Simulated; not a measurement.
Put Zn2O in P3m1 (No. 156): Zn on 1b, 1c, 1a and 1b; O on 1a and 1b. The guess for Zn2O was proposed by analogy with related compounds.

The calculation used DFT PBE, scalar-relativistic, plane waves, PAW. Cutoff 420 eV, Γ-centred mesh, Gaussian smearing, no spin polarisation.

Formation energies are uncorrected and refer to the elements' standard structures at the same level (O₂ as a molecule).

Problem. Predict the relaxed structure.

Solution.

Space group P3m1 (No. 156). a = 3.169 Å, b = 3.169 Å, c = 9.570 Å, α = 90.00°, β = 90.00°, γ = 120.00°
```
atom  site  symmetry       x       y       z
  Zn    1b       3m. 0.3333  0.6667  0.2733
  Zn    1c       3m. 0.6667  0.3333  0.5679
  Zn    1a       3m. 0.0000  0.0000  0.9874
  Zn    1b       3m. 0.3333  0.6667  0.7911
   O    1a       3m. 0.0000  0.0000  0.1919
   O    1b       3m. 0.3333  0.6667  0.4774
```

Around Zn on its first site lie 4 O at 1.95–1.99 Å; around Zn on its second site lie 3 O at 2.02 Å and 3 Zn at 2.81 Å; around Zn on its third site lie 1 O at 1.96 Å and 3 Zn at 2.62 Å; around O on its first site lie 4 Zn at 1.96–1.99 Å; 2 more sites not described. Another local minimum with the same sites may exist.

Problem. And its energy and gap?

Solution. The formation energy is −0.82 eV/atom and the gap on the 12×12×4 mesh of the 6-atom cell is 0 eV (a metal). Whether it is stable depends on the other phases of the system, which aren't compared here.

The last run used Gaussian smearing of 0.10 eV. Symmetry constrained the relaxation, so the result can be a saddle point.

Wall time of the runs with 6 atoms in the input, where recorded: PBE single point (2 runs), 34 to 35 s each; PBE cell relaxation (2 runs), 86 s to 5.6 min each. They ran on one thread of Intel Xeon at 2.5 GHz (Skylake/Cascade Lake). Launch command: `dft run input.yaml --threads 1 --pin off --max-ram 2560MiB --backend cpu --events-out ev --progress --plain --runs-dir out`. This isn't a like-for-like benchmark. The hosts were shared, so the times are rough. The program was a development build.
